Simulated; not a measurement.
**ScCu2: from a guess to a relaxed structure**

The calculation used DFT PBE, scalar-relativistic, plane waves, PAW. Cutoff 420 eV, Gaussian smearing, Γ-centred meshes. Cell and atoms relax on a converged mesh. In metals the finer mesh still leaves noise of several meV/atom or more. The steps can't lower the symmetry of their start. No spin polarisation in the relaxation; trial moments died out in a coarse test.

The cell of ScCu2 is invented: ordered superstructure of omega (P-6m2, No. 187) (sublattice all; occupants of the shared sites, in ratio, Cu: 2, Sc: 1). Lengths were set from tabulated atomic sizes, so they are only a guess.

```
CELL_PARAMETERS angstrom
4.45635 0.00000 0.00000
-2.22818 3.85931 0.00000
0.00000 0.00000 2.73174
ATOMIC_POSITIONS crystal
Sc 0.66667 0.33333 0.50000
Cu 0.00000 0.00000 0.00000
Cu 0.33333 0.66667 0.50000
```

Energies over the elements count from the elements' standard structures at the same level, with no fitted energy shifts.

Problem. Where does the relaxation end?

Solution. The symmetry stays P-6m2 (No. 187). The volume per atom shrinks by 2.4 %, from 15.7 to 15.3 Å³. The shortest distance stays 2.57 Å (Sc–Cu). Conventional cell: a = 4.457 Å, c = 2.666 Å. Around Sc lie 3 Cu at 2.57 Å, 2 Sc at 2.67 Å and 6 Cu at 2.90 Å; Cu on its first site has 2 Cu at 2.67 Å, 6 Cu at 2.90 Å and 6 Sc at 2.90 Å; Cu on its second site is surrounded by 3 Sc at 2.57 Å, 2 Cu at 2.67 Å and 6 Cu at 2.90 Å.

```cif
data_structure
_symmetry_space_group_name_H-M 'P-6m2'
_symmetry_Int_Tables_number 187
_cell_length_a 4.4574
_cell_length_b 4.4574
_cell_length_c 2.6658
_cell_angle_alpha 90.000
_cell_angle_beta 90.000
_cell_angle_gamma 120.000
_cell_volume 45.87
loop_
_atom_site_label
_atom_site_type_symbol
_atom_site_symmetry_multiplicity
_atom_site_Wyckoff_symbol
_atom_site_fract_x
_atom_site_fract_y
_atom_site_fract_z
_atom_site_occupancy
Sc1 Sc 1 f 0.66667 0.33333 0.50000 1
Cu1 Cu 1 a 0.00000 0.00000 0.00000 1
Cu2 Cu 1 d 0.33333 0.66667 0.50000 1
```

Problem. Give its energy and gap.

Solution.

| Item | Value |
| --- | --- |
| Formation energy | +0.06 eV/atom |
| Gap on the 12×12×16 mesh of the 3-atom cell | 0 eV (a metal) |

The separate elements lie lower, so it is unstable against them.

The last run used Gaussian smearing of 0.10 eV. A structure relaxed within its symmetry needn't be a true minimum.

Wall-clock times with 3 atoms in the input, where recorded: PBE single point (2 runs), 6.6 to 35 s each; PBE cell relaxation, 4.4 min. They ran on one thread of Arm Neoverse N1. Launch command: `dft run input.yaml --threads 1 --pin off --max-ram 2560MiB --backend cpu --events-out ev --progress --plain --runs-dir out`. This isn't a like-for-like benchmark. The hosts were shared, so the times are rough. The program was a development build.
